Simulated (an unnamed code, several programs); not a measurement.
An ordered 8-atom cell of GePb3S4 on the rocksalt lattice (Pm-3m), relaxed with PBE in the unnamed code (plane waves, PAW): it is cubic, Pm-3m (No. 221); conventional cell a = 5.900 Å, 25.67 Å³ an atom. Around Ge lie 6 S at 2.95 Å; around S lie 6 Pb at 2.95 Å; around Pb lie 6 S at 2.95 Å; around S lie 2 Ge at 2.95 Å and 4 Pb at 2.95 Å. The cell was then scaled with its shape and fractional coordinates held. The structure was generated, not taken from experiment, and needn't be the ground state; spin polarisation is off.

```tsv
V (Å³/atom)	E (meV/atom)
24.128	16.09
25.668	0.00
26.438	3.61
27.208	13.86
```

(1) Pass a cubic E = c₀ + c₁u + c₂u² + c₃u³, with u = V − 25.860 Å³, through these points.

(2) Where is the minimum, and what bulk modulus follows?

(3) Predict the energy and the pressure at the withheld volume, 24.898 Å³.

Results:

(1) c₀ = 0.23, c₁ = +2.400, c₂ = 6.136, c₃ = -0.3094 (meV and Å³).

(2) dE/du = 0 at u = -0.193, so V₀ = 25.67 Å³. B = V₀ d²E/dV² = 25.67 × (2c₂ + 6c₃u) = 25.67 × 12.630 = 324 meV/Å³, and 1 meV/Å³ is 0.16022 GPa: 52 GPa. A third-order Birch-Murnaghan fit to all five points gives 25.66 Å³ and 52 GPa.

(3) With u = -0.962: E ≈ 3.88 meV and P = −dE/dV ≈ +1.64 GPa. The run gives 3.83 meV and, from its stress, +1.62 GPa.

Run times: 5 of the runs behind this (PBE single point; inputs of 8 atoms) took 2.9 to 3.5 s of wall time each (median 3.2 s), on 2 threads of Arm Neoverse V1. Launch command: `dft run input.yaml --threads 2 --pin off --max-ram 3686MiB --backend cpu --events-out ev --progress --plain --runs-dir out`. The hosts were shared, and the unnamed code was a development build.
